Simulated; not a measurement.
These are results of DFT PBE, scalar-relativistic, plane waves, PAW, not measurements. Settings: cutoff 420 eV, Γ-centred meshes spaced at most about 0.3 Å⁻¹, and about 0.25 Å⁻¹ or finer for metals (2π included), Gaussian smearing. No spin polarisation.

These are static total energies at zero pressure.

Two relaxed structures of NbMo2S6:

A.

```xyz
9
Lattice="5.6257 0.0000 0.0000 -2.8128 4.8720 0.0000 0.0000 0.0000 6.9561" Properties=species:S:1:pos:R:3 pbc="T T T"
Nb    0.0000    0.0000    0.0000
Mo    2.8128    1.6240    0.0000
Mo    0.0000    3.2480    0.0000
S     1.8669    3.2335    1.5736
S     1.8919    0.0000    1.5736
S    -0.9460    1.6384    1.5736
S    -1.8669    3.2335    5.3826
S     3.7337    0.0000    5.3826
S     0.9460    1.6384    5.3826
```

B.

```xyz
9
Lattice="3.2396 0.0000 0.0000 -1.6198 2.8056 0.0000 0.0000 0.0000 27.9197" Properties=species:S:1:pos:R:3 pbc="T T T"
Nb    1.6198    0.9352    0.0000
Mo    0.0000    1.8704   21.0295
Mo    0.0000    1.8704    6.8902
S     0.0000    1.8704    1.5987
S     1.6198    0.9352   22.5737
S     1.6198    0.9352    8.4350
S     0.0000    1.8704   26.3209
S     1.6198    0.9352   19.4847
S     1.6198    0.9352    5.3460
```

Question: Which is lower in energy, and by how much?

Answer: B is lower, by 176 meV/atom. A has space group P-31m (No. 162), 21.2 Å³/atom and no gap on its mesh; B has space group P-6m2 (No. 187), 28.2 Å³/atom and no gap. In A, Nb is surrounded by 6 S at 2.46 Å and 6 Mo at 3.25 Å; Mo has 6 S at 2.44 Å, 3 Mo at 3.25 Å and 3 Nb at 3.25 Å; around S lie 2 Mo at 2.44 Å and 1 Nb at 2.46 Å. In B, Nb is surrounded by 6 S at 2.46 Å; Mo has 6 S at 2.43 Å; S on its first site is surrounded by 3 Nb at 2.46 Å; 2 more sites not described. Both come from invented guesses. Shaken at random and relaxed again, B came back. Checks on B: no imaginary mode at Γ (other wave vectors untested).

Weakly bound directions are ill-defined at this level, which has no dispersion term (P-31m, P-6m2), and this can change margins and order among such cells. In P-31m, P-6m2 an odd number of electrons in the primitive cell allows no gap without spin; a larger cell or a magnetic state could open one. Cells without such a test can be saddle points.
